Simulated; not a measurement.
A crystal relaxed with r2SCAN in a PAW code has space group Cm (No. 8) and a = 14.586 Å, b = 3.919 Å, c = 6.782 Å, β = 117.7°.

| atom | site | x | y | z |
| --- | --- | --- | --- | --- |
| P | 2a | 0.9984 | 0.0000 | 0.6642 |
| P | 2a | 0.7513 | 0.5000 | 0.5850 |
| Ga | 2a | 0.8134 | 0.0000 | 0.4850 |
| Ga | 2a | 0.5663 | 0.5000 | 0.4065 |
| Xx | 2a | 0.5010 | 0.0000 | 0.1690 |
| Xx | 2a | 0.7481 | 0.0000 | 0.0808 |
| Ga | 2a | 0.8122 | 0.5000 | 0.9736 |
| Ga | 2a | 0.5592 | 0.0000 | 0.8859 |

The r2SCAN gap is direct at Γ: 1.35 eV. HSE06 gives a direct gap of 1.76 eV at Γ. With PBE the gap is 0.98 eV and direct, at Γ. Meshes: r2SCAN 8×8×4, HSE06 4×4×4, PBE 8×8×4.

**Question.** Which element is Xx?
A. As
B. Sb
C. N
D. Bi

**Answer.** A. Xx is As: Ga2AsP, ordered on the wurtzite lattice (Cm) with 8 atoms a cell. P has 4 Ga at 2.38–2.39 Å; P has 4 Ga at 2.36–2.39 Å; Ga has 3 P at 2.39 Å and 1 As at 2.45 Å; Ga has 2 P at 2.38–2.39 Å and 2 As at 2.43 Å; As has 4 Ga at 2.43–2.44 Å; As has 4 Ga at 2.42–2.45 Å; Ga has 1 P at 2.36 Å and 3 As at 2.42–2.44 Å; Ga has 2 P at 2.38 Å and 2 As at 2.43–2.44 Å.

All values are calculated for a non-magnetic cell, which may be hypothetical.

Spin-orbit coupling is left out.

Run times: 6 timed runs behind this (inputs of 8 atoms) needed 34 s to 6.2 min of wall time each (median 1.8 min), on 4 threads of Arm Neoverse V1. For example: PBE band structure, 34 s; r2SCAN single point, 50 s; r2SCAN relaxation, 1.9 min; HSE06 single point, 6.2 min. The times give a sense of scale, and aren't a controlled comparison. The hosts were shared, and the program was a development build.
